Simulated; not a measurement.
Level of theory: DFT PBE, scalar-relativistic, plane waves, PAW. Settings: cutoff 420 eV, Γ-centred meshes spaced at most about 0.3 Å⁻¹, and about 0.25 Å⁻¹ or finer for metals (2π included), Gaussian smearing. No spin polarisation.

These are static total energies at zero pressure.

Two relaxed structures of Mg₃ZrN₂:

A.

```cif
data_structure
_symmetry_space_group_name_H-M 'R-3m:H'
_symmetry_Int_Tables_number 166
_cell_length_a 3.2099
_cell_length_b 3.2099
_cell_length_c 30.8605
_cell_angle_alpha 90.000
_cell_angle_beta 90.000
_cell_angle_gamma 120.000
_cell_volume 275.36
loop_
_atom_site_label
_atom_site_type_symbol
_atom_site_symmetry_multiplicity
_atom_site_Wyckoff_symbol
_atom_site_fract_x
_atom_site_fract_y
_atom_site_fract_z
_atom_site_occupancy
Mg1 Mg 6 c 0.66667 0.33333 0.08172 1
Mg2 Mg 3 b 0.33333 0.66667 0.16667 1
Zr1 Zr 3 a 0.00000 0.00000 0.00000 1
N1 N 6 c 0.33333 0.66667 0.29129 1
```

B.

```cif
data_structure
_symmetry_space_group_name_H-M 'P-3m1'
_symmetry_Int_Tables_number 164
_cell_length_a 3.2132
_cell_length_b 3.2132
_cell_length_c 10.3145
_cell_angle_alpha 90.000
_cell_angle_beta 90.000
_cell_angle_gamma 120.000
_cell_volume 92.23
loop_
_atom_site_label
_atom_site_type_symbol
_atom_site_symmetry_multiplicity
_atom_site_Wyckoff_symbol
_atom_site_fract_x
_atom_site_fract_y
_atom_site_fract_z
_atom_site_occupancy
Mg1 Mg 2 d 0.66667 0.33333 0.24473 1
Mg2 Mg 1 b 0.00000 0.00000 0.50000 1
Zr1 Zr 1 a 0.00000 0.00000 0.00000 1
N1 N 2 d 0.33333 0.66667 0.12513 1
```

Task: Which would you expect to be lower, and how large is the difference?

Result: They are level within the accuracy (2 meV/atom apart, with B the lower in these runs). A has space group R-3m (No. 166), 15.3 Å³/atom and no gap on its mesh; B has space group P-3m1 (No. 164), 15.4 Å³/atom and no gap. Counting N atoms around Mg and Zr (those within 1.25 times the shortest such distance or 1.15 times the sum of covalent radii, 1.27 where that leaves under three; a plus sign parts nearer from farther groups; the shortest distance is added where it exceeds 1.18 times the sum of covalent radii; a slash parts the counts of unlike sites), A has Mg 2 from 3.8 Å/3, Zr 6 and B has Mg 3/6+6 from 4.3 Å, Zr 6. In A, Mg on a site of symmetry 3m is surrounded by 3 N at 2.22 Å, 3 Zr at 3.13 Å and 9 Mg at 3.21 Å; around Zr lie 6 N at 2.26 Å, 6 Mg at 3.13 Å and 6 Zr at 3.21 Å; N has 3 Mg at 2.22 Å and 3 Zr at 2.26 Å; 1 more site not described. In B, Mg on a site of symmetry 3m is surrounded by 3 N at 2.23 Å, 3 Zr at 3.13 Å and 9 Mg at 3.21–3.22 Å; around Zr lie 6 N at 2.26 Å, 6 Mg at 3.13 Å and 6 Zr at 3.21 Å; N is surrounded by 3 Mg at 2.23 Å and 3 Zr at 2.26 Å; 1 more site not described. Both come from invented guesses.

For metals, differences of a few meV/atom aren't resolved. Cells relaxed within their symmetry can be saddle points.
